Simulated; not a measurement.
## The polar optical mode of CsI, worked through

The calculation used an electronic-structure code, DFT PBE+D3(BJ), scalar-relativistic, plane waves, PAW. Plane waves to 420 eV; Γ-centred k mesh 6×6×6; fixed occupations. No spin polarisation. Phonons by linear response, acoustic sum rule imposed.

The cell is fixed (symmetry leaves no force on the atoms) and stands under -0.1 GPa:
```
Cs I
1.0
     0.00000    3.87000    3.87000
     3.87000    0.00000    3.87000
     3.87000    3.87000    0.00000
Cs I
1 1
Direct
  0.00000 0.00000 0.00000
  0.50000 0.50000 0.50000
```

The cell is the ideal cubic rocksalt prototype; this isn't the usual structure of the compound. Spin–orbit coupling is left out, which matters for heavy elements.

Linear response gives ν_TO = 60.6 cm⁻¹, Born charges ±1.224 e (positive on Cs) and ε∞ = 2.771. The primitive cell holds 115.921 Å³, and the masses are 132.905 and 126.904 amu.

Question: Find ν_LO and the static dielectric constant.

Answer: The long-wave field adds a restoring force: ω_LO² − ω_TO² = Z*²e²/(ε_vac ε∞ μV). In these units ν_LO² − ν_TO² = 4.92064×10⁷ Z*²/(μ V ε∞) cm⁻², with μ = m₁m₂/(m₁ + m₂) = 64.918 amu: 3532 cm⁻². So ν_LO = √(60.6² + 3532) = 84.9 cm⁻¹, and the run gives 84.9. Lyddane–Sachs–Teller then gives ε0 = ε∞ (ν_LO/ν_TO)² = 5.44, against 5.44 in the run (it forms both from the same three quantities, so the match checks the arithmetic only). Between ν_TO and ν_LO the dielectric function is negative and an undamped crystal reflects fully: a reststrahlen band from 117.8 to 165.1 μm.

Question: What do the Clausius–Mossotti polarisability and the Szigeti charge come to?

Answer: With the Lorentz local field, α = (3V/4π)(ε∞ − 1)/(ε∞ + 2) = 10.27 Å³ for the pair, and e_S = 3Z*/(ε∞ + 2) = 0.77 e. The Born charge includes the electrons' response to the dipole's own local field, and e_S takes that enhancement out. The Lorentz field assumes point-like polarisable ions, a fair picture at this small ε∞.

Question: How strongly does a slow electron couple to the LO mode?

Answer: For one isotropic parabolic band, Fröhlich's constant is α_F = (1/ε∞ − 1/ε0) √(m* Ry/ħω_LO), with Ry = 13.606 eV, ħω_LO = 10.5 meV and m* in free-electron masses: α_F = 0.1770 × 35.96 × √m* = 6.36 √m*. The band mass isn't part of this run; for m* = 0.1, 0.3 and 1 it gives 2.01, 3.49, 6.36. In weak coupling the polaron lies α_F ħω_LO below the band edge (37 meV at m* = 0.3) with a mass m*(1 + α_F/6); past α_F of about 5 or 6 that expansion fails. A semilocal functional's ε∞ tends to be too large, which taken alone lowers α_F.

Cost: 1 run of about 1.2 core-minutes, on Intel Xeon Processor @ 2.50GHz (Skylake/Cascade Lake) (shared hosts).